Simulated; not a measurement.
# CsBr: a single-point run

Aim: a sound single-point run of CsBr. The structure is shown as the input types it. The cell is built on a prototype (zincblende) and needn't be the phase found in nature.

Method: density functional or hybrid calculation with the settings of its input, plane waves (as first typed).

2 further runs of the same task are left out: 2 that didn't finish.

## Step 1: The starting structure

The structure is cubic, space group F-43m (No. 216). The conventional cell has a = 8.184 Å, b = 8.184 Å, c = 8.184 Å, α = 90.00°, β = 90.00°, γ = 90.00°. Around Cs (site symmetry -43m) lie 4 Br at 3.54 Å. Br (site symmetry -43m) is surrounded by 4 Cs at 3.54 Å.

Structure file:

```cif
data_structure
_symmetry_space_group_name_H-M 'F-43m'
_symmetry_Int_Tables_number 216
_cell_length_a 8.1835
_cell_length_b 8.1835
_cell_length_c 8.1835
_cell_angle_alpha 90.000
_cell_angle_beta 90.000
_cell_angle_gamma 90.000
_cell_volume 548.05
loop_
_atom_site_label
_atom_site_type_symbol
_atom_site_symmetry_multiplicity
_atom_site_Wyckoff_symbol
_atom_site_fract_x
_atom_site_fract_y
_atom_site_fract_z
_atom_site_occupancy
Cs1 Cs 4 a 0.00000 0.00000 0.00000 1
Br1 Br 4 d 0.25000 0.25000 0.75000 1
```

## Step 2: Input and run

input.yaml reads:

```yaml
crystal:
  lattice:
    - [0.0, 4.0917654322, 4.0917654322]
    - [4.0917654322, 0.0, 4.0917654322]
    - [4.0917654322, 4.0917654322, 0.0]
  atoms:
    - { symbol: Cs, position: [0.0, 0.0, 0.0] }
    - { symbol: Br, position: [0.25, 0.25, 0.25] }
kpoints:
  mp_grid: { grid: [4, 4, 4] }
hamiltonian:
  xc: pbesol
scf:
  occupations: { method: fixed }
  n_extra_bands: 4
  max_iter: 77
output:
  forces: true
  stress: true
  eigenvalues: true
basis:
  ecutwfc: 120
```

Command:

```sh
> dft run input.yaml --threads 4 --pin off --max-ram 3686MiB --backend cpu --events-out ev --progress --plain --runs-dir out
```

What happens when this is run?

The program finished normally, with warnings (cutoff below recommended). Its log warns: «basis.ecutwfc = 120 eV is below the records' recommended 420 eV ...»

Look at the input: basis.ecutwfc is 120. The cutoff lies far under what these potentials need. The potentials' recommended cutoff is 420 eV.

To check: delete basis.ecutwfc (the default then holds).

Run times: of two timed runs behind this (inputs of 2 atoms), the shorter needed 1.9 s of wall time and the longer 3.1 s, on 4 threads (processor not recorded). Of these: PBEsol single point, 3.1 s. The program was a development build.
